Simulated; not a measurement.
Ideal-gas functions of C3H4N2 (`c1cn[nH]c1`) at 500 K and 1 bar, from a frequency run at PBE0-D4/def2-TZVP.

Molar mass 68.08 g/mol, point group Cs (symmetry number 1), electronic degeneracy 1, moments of inertia 51.803, 52.882, 104.685 u Å². Harmonic wavenumbers (cm⁻¹, unscaled): 552, 644, 703, 760, 851, 904, 926, 948, 1061, 1067, 1160, 1211, 1296, 1405, 1446, 1505, 1584, 3258, 3273, 3293, 3690.

Use S(trans) = R[1.5 ln M + 2.5 ln T − 1.1517]; rotational temperatures θ = 24.2544 K / I; S(rot) = R[ln(√π/σ · √(T³/θAθBθC)) + 1.5]; for each mode x = 1.438777 ν̃/T, S = R[x/(eˣ − 1) − ln(1 − e⁻ˣ)] and H = RT x/(eˣ − 1); 1 cm⁻¹ = 0.0119627 kJ/mol; R = 8.31446 J/(mol·K).

Q: By hand: the entropy, in J/(mol·K).

A: Translation 172.2. Rotation: θ = 0.4682, 0.4587, 0.2317 K, giving 107.2. Vibration, mode by mode: 5.29, 4.28, 3.74, 3.29, 2.68, 2.37, 2.26, 2.15, 1.66, 1.64, 1.32, 1.18, 0.96, 0.75, 0.68, 0.59, 0.49, 0.01, 0.01, 0.01, 0.00, in all 35.3. Electronic 0.0. Sum 314.7 J/(mol·K).

Q: By hand: H − E and G − E in kJ/mol, counted from the electronic energy.

A: Zero-point energy ½ × 31537 × 0.0119627 = 188.6; thermal vibration 12.6; translation, rotation and pV give 4 RT = 16.6. H − E = 217.8 kJ/mol, and G − E = 217.8 − 500 × 314.7/1000 = 60.4 kJ/mol.

Vibration gives 11 % of the entropy.

Wall-clock times of runs on this molecule (9 atoms): PBE0-D4/def2-TZVP relaxation, 14 s; PBE0-D4/def2-TZVP vibrational analysis, 79 s. They ran on 4 threads of Intel Xeon Platinum 8175M. The hosts were shared, so the times are rough. The program was a development build.
